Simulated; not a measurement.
Theory: DFT PBE, scalar-relativistic, plane waves, PAW. All cells share a 420 eV cutoff and Γ-centred k meshes spaced at most about 0.3 Å⁻¹ (about 0.25 or finer for metals, 2π included). No spin polarisation.

Each guess is relaxed in cell and atoms at zero pressure, on a coarse mesh first where it starts far from rest and then on a converged one. The steps can't lower the symmetry of the start, but it can rise. Energies are static (0 K, no zero-point motion).

Two unrelaxed guesses for CdTeS4:

A.

```
CELL_PARAMETERS angstrom
-3.12834 3.12834 4.27922
3.12834 -3.12834 4.27922
3.12834 3.12834 -4.27922
ATOMIC_POSITIONS crystal
Cd 0.00000 0.00000 0.00000
Te 0.50000 0.50000 0.00000
S 0.50000 0.50000 0.50000
S 0.00000 0.00000 0.50000
S 0.50000 0.00000 0.00000
S 0.00000 0.50000 0.00000
```

B.

```
CELL_PARAMETERS angstrom
3.44561 0.00000 0.00000
-1.72281 2.98399 0.00000
0.00000 0.00000 13.65565
ATOMIC_POSITIONS crystal
Cd 0.00000 0.00000 0.50000
Te 0.66667 0.33333 0.00000
S 0.66667 0.33333 0.62764
S 0.00000 0.00000 0.87715
S 0.00000 0.00000 0.12285
S 0.66667 0.33333 0.37236
```

Task: Do they relax into the same structure? If not, which is lower?

Result: No. B ends lower, by 133 meV/atom. A: I4/mmm at 27.9 Å³/atom → I4/mmm at 22.5 Å³/atom; B: P-6m2 at 23.4 Å³/atom → P-6m2 at 26.3 Å³/atom. Counting S or Te atoms around Cd (for each partner element, those within 1.25 times its shortest distance or 1.15 times the sum of covalent radii, where it is the nearest in units of that sum or under 1.3), the end of A has Cd 8 and the end of B has Cd 6. The end of B holds S–S pairs (shortest 2.38 Å); in the end of A the shortest S–S distance is 3.01 Å. End of A. Conventional cell: a = 6.011 Å, c = 7.468 Å. Cd has 8 S at 2.83 Å; around Te lie 8 S at 2.83 Å; around S lie 2 Cd at 2.83 Å, 2 Te at 2.83 Å and 4 S at 3.01 Å. End of B. Conventional cell: a = 3.977 Å, c = 11.507 Å. Around Cd lie 6 S at 2.59 Å; around Te lie 6 S at 2.82 Å; S on its first site has 1 S at 2.38 Å and 3 Cd at 2.59 Å; 1 more site not described.

Ends held by symmetry can be saddle points. Neither end is the lowest form computed: that has space group P-6m2 (No. 187) and lies 3 meV/atom below the better end. Even the lowest of the cells shown lies +0.25 eV/atom against the elements. Weakly bound directions are ill-defined at this level, which has no dispersion term (P-6m2), and this can change margins and order among such cells. These runs have no spin–orbit coupling, which can matter for Te. Some types were kept out of the candidates beforehand, so the set may lack a known form.
